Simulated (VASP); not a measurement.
A run of VASP 6.6.1:

Contents of INCAR:

```
PREC     = Accurate       # precision mode
ENCUT    = 520            # plane-wave cutoff, eV
EDIFF    = 1E-6           # SCF threshold, eV
ISMEAR   = 0              # smearing method
SIGMA    = 0.05           # smearing width, eV
LREAL    = False          # projectors in reciprocal space
LASPH    = True           # aspherical terms in the spheres
NELM     = 120            # most SCF steps
ALGO     = Normal         # electronic algorithm
ISIF     = 2              # what is computed and relaxed
LWAVE    = False          # write WAVECAR
LCHARG   = False          # write CHGCAR
LDIPOL   = True         
IDIPOL   = 3            
DIPOL    = 0.5 0.5 0.500
GGA      = CA             # functional
IBRION   = 2              # ionic algorithm
NSW      = 90             # ionic steps
EDIFFG   = -0.02          # ionic threshold
```

KPOINTS

```
regular mesh
0
Gamma
  8 6 1
```

Contents of POSCAR:

```
GaAs
1.0
    3.9672366900      0.0000000000      0.0000000000
    0.0000000000      5.6105200000      0.0000000000
    0.0000000000      0.0000000000     30.3944291800
Ga As
6 6
Direct
    0.0000000000      0.0000000000      0.3368442200
    0.5000000000      0.5000000000      0.4021052300
    0.0000000000      1.0000000000      0.4673695000
    0.5000000000      0.5000000000      0.5326305000
    0.0000000000      1.0000000000      0.5978947700
    0.5000000000      0.5000000000      0.6631557800
    0.5000000000      0.2500000000      0.3368442200
    0.0000000000      0.7500000000      0.4021052300
    0.5000000000      0.2500000000      0.4673695000
    0.0000000000      0.7500000000      0.5326305000
    0.5000000000      0.2500000000      0.5978947700
    0.0000000000      0.7500000000      0.6631557800
```

Potentials or basis: VASP PAW LDA potentials, release 64 (Ga_d, As).

Launch:

```bash
$ cat potpaw_LDA.64/Ga_d/POTCAR potpaw_LDA.64/As/POTCAR > POTCAR
$ mpirun -np 1 vasp_std > vasp.out
```

Hardware: 1 thread of Intel(R) Xeon(R) 6975P-C (Granite Rapids), on a shared host.

Estimate the wall time of this run.

Run time: 2.6 h on 1 thread of Intel(R) Xeon(R) 6975P-C (Granite Rapids), on a shared host, peak memory 0.91 GiB. Counts: scf iterations 172, k points 20, ion steps 18.
